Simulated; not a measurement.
The calculation used DFT PBE, scalar-relativistic, plane waves, PAW, and for the lanthanide a 4f-in-core norm-conserving potential. Cutoff 690 eV, Γ-centred meshes of about 0.25 Å⁻¹ or finer for metals and 0.3 Å⁻¹ for insulators (2π included), Gaussian smearing. No spin polarisation.

All energies are static (0 K, no zero-point motion).

Compare these two cells of TmB₄, each relaxed at this level.

1.

```
Tm B
1.0
     2.27941    1.31602    3.57404
    -2.27941    1.31602    3.57404
     0.00000   -2.63203    3.57404
Tm B
1 4
Direct
  0.22818 0.22818 0.22818
  0.98000 0.98000 0.98000
  0.77704 0.41757 0.77704
  0.77704 0.77704 0.41757
  0.41757 0.77704 0.77704
```

2.

```
Tm B
1.0
     3.44234    0.00000    0.00000
     0.00000    3.70086    0.00000
     0.00000    0.00000    4.33005
Tm B
1 4
Direct
  0.00000 0.00000 0.50000
  0.50000 0.50000 0.68226
  0.50000 0.50000 0.31774
  0.50000 0.75809 0.00000
  0.50000 0.24191 0.00000
```

Question: Which form is favoured at zero pressure, and by what margin per atom?

Answer: Cell 2 is lower, by 80 meV/atom. Cell 1 has space group R3m (No. 160), 12.9 Å³/atom and no gap on its mesh; cell 2 has space group Pmmm (No. 47), 11.0 Å³/atom and no gap. Counting B atoms around Tm (those within 1.25 times the shortest such distance or 1.15 times the sum of covalent radii, 1.27 where that leaves under three; a plus sign parts nearer from farther groups), cell 1 has Tm 10+3 and cell 2 has Tm 8+8. Cell 1 and cell 2 both hold B–B nets. The denser one is the lower, and pressure would at first widen the difference. Both come from trial cells of a structure search.

With atoms moved at random, cell 2 came back, yet its phonons dip to 16i cm⁻¹, so its stability is open. Other cells relaxed within their symmetry can be saddle points.

The lanthanide is trivalent by construction, without f bands, f moments or other valences.

Wall times, where recorded: PBE cell relaxation (2 runs, 5 atoms), 84 s to 2.8 min each on one thread; PBE phonon run, 8.5 min on 3 threads. They ran on Intel Xeon Platinum 8375C (Ice Lake). Launch command of the longest: `dft run input.yaml --threads 3 --pin off --max-ram 8448MiB --backend cpu --events-out ev --progress --plain --runs-dir out`. Each time covers all that its run computed. The hosts were shared with other jobs. The program was a development build.
